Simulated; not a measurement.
These are results of DFT PBE, scalar-relativistic, plane waves, PAW, and for the lanthanide a 4f-in-core norm-conserving potential, in the program, not measurements. All cells share a 660 eV cutoff and Γ-centred k meshes spaced at most about 0.3 Å⁻¹ (about 0.25 or finer for metals, 2π included). No spin polarisation.

All energies are static (0 K, no zero-point motion).

Compare these two cells of Ba3PrBr, each relaxed at this level.

A.

```
CELL_PARAMETERS angstrom
6.34827 0.00000 0.00000
0.00000 6.34827 0.00000
0.00000 0.00000 6.34827
ATOMIC_POSITIONS crystal
Ba 0.50000 0.00000 0.00000
Ba 0.00000 0.50000 0.00000
Ba 0.00000 0.00000 0.50000
Pr 0.50000 0.50000 0.50000
Br 0.00000 0.00000 0.00000
```

B.

```
CELL_PARAMETERS angstrom
8.43322 0.00000 0.00000
-4.21661 7.30338 0.00000
0.00000 0.00000 5.67891
ATOMIC_POSITIONS crystal
Ba 0.50000 0.00000 0.00000
Ba 0.00000 0.50000 0.00000
Ba 0.50000 0.50000 0.00000
Pr 0.00000 0.00000 0.00000
Br 0.00000 0.00000 0.50000
```

Question: Which form is favoured at zero pressure, and by what margin per atom?

Answer: A is lower, by 0.36 eV/atom. A has the antiperovskite type, space group Pm-3m (No. 221), 51.2 Å³/atom and no gap on its mesh; B has space group P6/mmm (No. 191), 70.0 Å³/atom and no gap. Counting Ba or Pr atoms around Br (for each partner element, those within 1.25 times its shortest distance or 1.15 times the sum of covalent radii, where it is the nearest in units of that sum or under 1.3), A has Br 6 and B has Br 2. The denser one is the lower, and pressure would at first widen the difference. Both come from invented guesses.

Cells relaxed within their symmetry can be saddle points.

The lanthanide is trivalent by construction, without f bands, f moments or other valences.
